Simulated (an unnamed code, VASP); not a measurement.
Fe in VASP and in the unnamed code

Contents of INCAR:

```
SYSTEM = Fe
  PREC = Accurate
  ENCUT = 520
  EDIFF = 1E-7
  ISMEAR = -1
  SIGMA = 0.1
  LREAL = .FALSE.
  LASPH = .TRUE.
  NELM = 60
  ALGO = Normal
  ISIF = 2
  LWAVE = .FALSE.
  LCHARG = .FALSE.
  GGA = PE
  NBANDS = 10
```

The input KPOINTS:

```
Automatic mesh
0
G
  21 21 21
  0 0 0
```

Contents of POSCAR:

```
Fe
1.0
   -1.2711775677      1.2711775677      1.2711775677
    1.2711775677     -1.2711775677      1.2711775677
    1.2711775677      1.2711775677     -1.2711775677
Fe
1
Direct
    0.0000000000      0.0000000000      0.0000000000
```

Input for the unnamed code:

```yaml
crystal:
  lattice:
    - [-1.2711775677, 1.2711775677, 1.2711775677]
    - [1.2711775677, -1.2711775677, 1.2711775677]
    - [1.2711775677, 1.2711775677, -1.2711775677]
  atoms:
    - { symbol: Fe, position: [0.0, 0.0, 0.0] }
kpoints:
  mp_grid: { grid: [21, 21, 21] }
scf:
  occupations: { method: fermi_dirac, width: 0.1 }
hamiltonian:
  xc: pbe
  pseudopotentials: { kind: paw }
output:
  forces: true
  stress: true
  eigenvalues: true
  populations: true
  write_density: true
  write_potential: true
  elf: true
  volumetric_format: npy
```

Change from the starting cell: volume scaled by 0.78, PAW files.

Alike in both runs: task single point; functional PBE; k mesh 21 × 21 × 21; occupations fermi-dirac, width 0.1 eV; no spin polarisation.

|  | VASP | unnamed code |
| --- | --- | --- |
| version | VASP 6.6.1 | unnamed code |
| potentials or method | VASP PAW PBE potentials, release 64 (Fe) | PAW with the unnamed code's default frozen-core files, scalar-relativistic |
| plane-wave cutoff (eV) | 520 | 420 |
| valence electrons in the cell | 8 | 16 |

```csv
,VASP,unnamed code,unnamed code less VASP
pressure (GPa),114.6,115.5,+0.98
```

The functional is the same, so the differences come from potentials, cutoffs and numerics. The two sets of potentials don't hold the same shells in valence.

Caveats: the cell as given lies far from equilibrium; so large a pressure means that the cell lies far from this level's equilibrium, or that cutoff or potentials fall short (VASP); the run has no spin polarisation. Spin polarisation is off, so any magnetic state and its effect on volume and gap are missing.

Time and hardware:

|  | VASP | unnamed code |
| --- | --- | --- |
| wall time | not given | 2.6 s |
| run on | 1 core | 1 thread |
| processor | AMD EPYC 7R43 (Zen 3) | Arm Neoverse V2 |
| launch command | `mpirun -np 1 vasp_std > vasp.out` | `dft run input.yaml --threads 1 --pin off --max-ram 2048MiB --backend cpu --events-out ev --progress --plain --runs-dir out` |

Each run was timed once on a host shared with other jobs, which can slow it. A run may also have computed things that aren't shown. The unnamed code was a development build.
